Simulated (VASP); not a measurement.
Input of a VASP 6.6.1 run:

The input INCAR:

```
SYSTEM = CuO
PREC     = Accurate       ! precision mode
ENCUT    = 520            ! plane-wave cutoff, eV
EDIFF    = 1E-6           ! SCF threshold, eV
ISMEAR   = 0              ! smearing method
SIGMA    = 0.02           ! smearing width, eV
LREAL    = .FALSE.        ! projectors in reciprocal space
LASPH    = .TRUE.         ! aspherical terms in the spheres
NELM     = 60             ! most SCF steps
ALGO     = Normal         ! electronic algorithm
ISIF     = 2              ! what is computed and relaxed
LWAVE    = .FALSE.        ! write WAVECAR
LCHARG   = .TRUE.         ! write CHGCAR
GGA      = PE             ! functional
LELF     = .TRUE.         ! ELF
```

KPOINTS

```
Automatic mesh
0
G
  11 11 10
  0 0 0
```

The input POSCAR:

```
CuO
1.0
    2.8363251100      0.0000000000      0.0000000000
   -1.4181625500      2.4563296000      0.0000000000
    0.0000000000      0.0000000000      2.7681127800
Cu O
1 1
Direct
    0.0000000000      0.0000000000      0.0000000000
    0.6666666667      0.3333333333      0.5000000000
```

Potentials or basis: VASP PAW PBE potentials, release 64 (Cu, O).

Run with:

```bash
$ cat potpaw_PBE.64/Cu/POTCAR potpaw_PBE.64/O/POTCAR > POTCAR
$ mpirun -np 1 vasp_std > vasp.out
```

Problem. Predict the band gap on the k mesh.

Solution. None (metal or under the smearing width).

Problem. What does it give for the pressure?

Solution. -0.5 GPa.

Stress tensor (GPa, compression positive):
```
 2.91  0.00  0.00
 0.00  2.91  0.00
 0.00  0.00 -7.46
```

Caveat: an odd number of electrons without spin polarisation forces a metal; a magnetic or distorted state may lie lower; the run has no spin polarisation; semilocal functionals often make such compounds metallic where correlation or magnetic order opens a gap, which also shifts bond lengths. With open d or f shells a metallic result of PBE can be an artefact of self-interaction; +U or a hybrid may open a gap.

Cost: the VASP run behind this (2 atoms in its input) took 8.8 s of wall time on one MPI rank of Intel Xeon 6975P-C (Granite Rapids). The host was shared with other jobs.
